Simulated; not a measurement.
The calculation used DFT PBE, scalar-relativistic, plane waves, PAW. Settings: cutoff 420 eV, Γ-centred meshes spaced at most about 0.3 Å⁻¹, and about 0.25 Å⁻¹ or finer for metals (2π included), Gaussian smearing. Cells run with spin keep no moment; the others have no spin polarisation.

Temperature and zero-point effects are left out.

Two forms of Ta3TiN4 were relaxed alike.

A.

```xyz
8
Lattice="2.9236 0.0000 0.0000 -1.4618 2.5319 0.0000 0.0000 0.0000 11.5260" Properties=species:S:1:pos:R:3 pbc="T T T"
Ti    0.0000    0.0000    5.7630
Ta    0.0000    0.0000    0.0000
Ta    0.0000    0.0000    2.9565
Ta    0.0000    0.0000    8.5695
N     0.0000    1.6879    1.4623
N     0.0000    1.6879    7.1246
N     1.4618    0.8440    4.4014
N     1.4618    0.8440   10.0637
```

B.

```xyz
8
Lattice="5.8745 0.0000 0.0000 -2.9372 5.0874 0.0000 0.0000 0.0000 2.8551" Properties=species:S:1:pos:R:3 pbc="T T T"
Ti    2.9372    1.6958    1.4276
Ta    0.0000    1.7111    1.4276
Ta   -1.4554    4.2319    1.4276
Ta    1.4554    4.2319    1.4276
N     0.0000    0.0000    0.0000
N     4.4017    2.5413    0.0000
N     2.9372    0.0048    0.0000
N     1.4728    2.5413    0.0000
```

**Question.** Which would you expect to be lower, and how large is the difference?

**Answer.** B is lower, by 139 meV/atom. A has space group P-3m1 (No. 164), 10.7 Å³/atom and no gap on its mesh; B has Ti and Ta ordered on tungsten carbide sites, space group P-6m2 (No. 187), 10.7 Å³/atom and no gap. Counting N atoms around Ta and Ti (those within 1.25 times the shortest such distance or 1.15 times the sum of covalent radii, 1.27 where that leaves under three), A and B both have Ta 6, Ti 6. Both come from invented guesses. The lowest form computed isn't among them: it has Ti and Ta ordered on tungsten carbide sites, space group P-6m2 (No. 187), 10.7 Å³/atom and lies 18 meV/atom below the best shown.

These runs have no spin–orbit coupling, which can matter for Ta. Cells relaxed within their symmetry can be saddle points. Some structure types and database cells were kept out of the candidates from the start, so a known form may be missing.
